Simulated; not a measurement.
## Hf4B3: start and end of a relaxation

The guess for Hf4B3 was proposed by analogy with related compounds (P-3m1, No. 164). Its size is a guess.

start.cif

```cif
data_structure
_symmetry_space_group_name_H-M 'P-3m1'
_symmetry_Int_Tables_number 164
_cell_length_a 3.1500
_cell_length_b 3.1500
_cell_length_c 22.9000
_cell_angle_alpha 90.000
_cell_angle_beta 90.000
_cell_angle_gamma 120.000
_cell_volume 196.78
loop_
_atom_site_label
_atom_site_type_symbol
_atom_site_symmetry_multiplicity
_atom_site_Wyckoff_symbol
_atom_site_fract_x
_atom_site_fract_y
_atom_site_fract_z
_atom_site_occupancy
Hf1 Hf 2 d 0.66667 0.33333 0.44600 1
Hf2 Hf 2 c 0.00000 0.00000 0.92400 1
Hf3 Hf 2 c 0.00000 0.00000 0.22800 1
Hf4 Hf 2 d 0.66667 0.33333 0.66300 1
B1 B 2 d 0.33333 0.66667 0.15200 1
B2 B 2 d 0.66667 0.33333 0.15200 1
B3 B 2 d 0.33333 0.66667 0.00000 1
```

Computed with DFT PBE, scalar-relativistic, plane waves, PAW. Cutoff 420 eV, Gaussian smearing, Γ-centred meshes. Cell and atoms relax first on a coarse mesh, the cell is then made exact in the group found at 0.06 to 0.08 Å, and last on a converged mesh; the steps can't lower the symmetry of their start. No spin polarisation.

end.cif

```cif
data_structure
_symmetry_space_group_name_H-M 'P-3m1'
_symmetry_Int_Tables_number 164
_cell_length_a 3.1665
_cell_length_b 3.1665
_cell_length_c 23.3628
_cell_angle_alpha 90.000
_cell_angle_beta 90.000
_cell_angle_gamma 120.000
_cell_volume 202.87
loop_
_atom_site_label
_atom_site_type_symbol
_atom_site_symmetry_multiplicity
_atom_site_Wyckoff_symbol
_atom_site_fract_x
_atom_site_fract_y
_atom_site_fract_z
_atom_site_occupancy
Hf1 Hf 2 d 0.66667 0.33333 0.44386 1
Hf2 Hf 2 c 0.00000 0.00000 0.92547 1
Hf3 Hf 2 c 0.00000 0.00000 0.22224 1
Hf4 Hf 2 d 0.66667 0.33333 0.66348 1
B1 B 2 d 0.33333 0.66667 0.14902 1
B2 B 2 d 0.66667 0.33333 0.14933 1
B3 B 2 d 0.33333 0.66667 0.99988 1
```

The symmetry stays P-3m1 (No. 164). The volume per atom grows by 3.1 %, from 14.1 to 14.5 Å³. The shortest distance goes from 1.82 Å (B–B) to 1.83 Å (B–B).

```
Volume per atom                             : 14.49 Å³
Density                                     : 12.22 g/cm³
Energy over the elements                    : −0.63 eV/atom
Gap on the 12×12×2 mesh of the 14-atom cell : 0 eV (a metal)
```

The zero of energy is the elements' standard structures at the same level; no fitted shifts are applied. Whether it is stable depends on the other phases of the system, which aren't compared here.

The last run used Gaussian smearing of 0.10 eV. These runs have no spin–orbit coupling, which can matter for Hf. A later test with randomly moved atoms came back to the same energy, though modes that don't fit the test's cell weren't probed.

Cost: of two of the runs behind this (PBE cell relaxation; inputs of 14 atoms), the shorter needed 58 s of wall time and the longer 3.7 min, on one thread of AMD EPYC 7R43 (Zen 3). Launch command: `dft run input.yaml --threads 1 --pin off --max-ram 2560MiB --backend cpu --events-out ev --progress --plain --runs-dir out`. The hosts were shared, and the program was a development build.
